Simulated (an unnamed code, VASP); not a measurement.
# Two plane-wave programs on NaHF (a cell with a defect)

POSCAR

```
NaHF
1.0
    1.6528560000      2.9579380000     -0.0288510000
   -1.7001770000      2.9852580000     -0.0395630000
    0.0299060000     -2.0331740000      4.5309280000
H F Na
1 1 1
Direct
    0.4935620000      0.4935190000      0.4931440000
    0.5839030000      0.5874740000      0.7535250000
    0.0069100000      0.0056090000      0.0038590000
```

INCAR.step1

```
ALGO = Normal
EDIFF = 1E-4
ENCUT = 520
GGA = PE
ISMEAR = -1
ISPIN = 2
LASPH = True
LCHARG = False
LREAL = False
LWAVE = True
MAGMOM = 0 0 0
NBANDS = 18
NELM = 150
PREC = Accurate
SIGMA = 0.1
```

The input INCAR.step2:

```
ALGO = Normal
EDIFF = 1E-7
ENCUT = 520
ISIF = 2
ISMEAR = -1
ISPIN = 2
ISTART = 1
LASPH = True
LCHARG = False
LMIXTAU = True
LORBIT = 11
LREAL = False
LWAVE = False
MAGMOM = 0 0 0
METAGGA = R2SCAN
NBANDS = 18
NELM = 150
PREC = Accurate
SIGMA = 0.1
```

KPOINTS

```
k-points
0
Gamma
  6 6 4
```

Input for the unnamed code:

```yaml
crystal:
  lattice:
    - [1.652856, 2.957938, -0.028851]
    - [-1.700177, 2.985258, -0.039563]
    - [0.029906, -2.033174, 4.530928]
  atoms:
    - { symbol: H, position: [0.493562, 0.493519, 0.493144] }
    - { symbol: F, position: [0.583903, 0.587474, 0.753525] }
    - { symbol: Na, position: [0.00691, 0.005609, 0.003859] }
kpoints:
  mp_grid: { grid: [6, 6, 4], shift: [0.0, 0.0, 0.0] }
magnetization:
  spin_polarized: true
scf:
  occupations: { method: fermi_dirac }
  lower_state_search: "off"
  max_iter: 200
hamiltonian:
  pseudopotentials: { kind: paw }
  xc: r2scan
basis:
  ecutwfc: 500
  fft_grid_basis: typed
output:
  forces: true
  stress: true
  eigenvalues: true
  bader: true
  populations: true
  elf: true
  write_potential: true
  volumetric_format: npy
  dos:
    e_range: [-12, 8]
    de: 0.05
    projected: { site_lists: { F: [F], H: [H], Na: [Na] } }
checkpoint:
  read: saved_state
```

The cell was built by a generator and needn't be a form met in nature.

Alike in both runs: task single point; functional r2SCAN; k mesh 6 × 6 × 4; collinear spin.

|  | VASP | unnamed code |
| --- | --- | --- |
| version | VASP 6.6.1 | unnamed code |
| potentials or method | VASP PAW PBE potentials, release 64 (H, F, Na_pv) | PAW plane waves |
| plane-wave cutoff (eV) | 520 | 500 |
| occupations | fermi-dirac, width 0.1 eV | fermi-dirac |
| valence electrons in the cell | 15 | 17 |

|  | VASP | unnamed code | unnamed code less VASP |
| --- | --- | --- | --- |
| pressure (GPa) | -1.4 | -1.2 | +0.19 |
| largest component of the traceless stress (GPa) | 3.54 | 3.94 | +0.399 |
| rms of the force components (eV/Å) | 0.477 | 0.544 | +0.0676 |
| net moment per atom (μB) | 0.00 | 0.00 | 0.000 |

Atom by atom the forces differ by 0.069 eV/Å (rms over components). The two sets of potentials don't hold the same shells in valence. The unnamed code warned: «no_starting_moments».

Caveats: the k mesh is coarse (spacing up to 0.37 Å⁻¹), so the values aren't converged; the PAW data sets were made with another functional, which shifts forces and pressure a little (VASP).
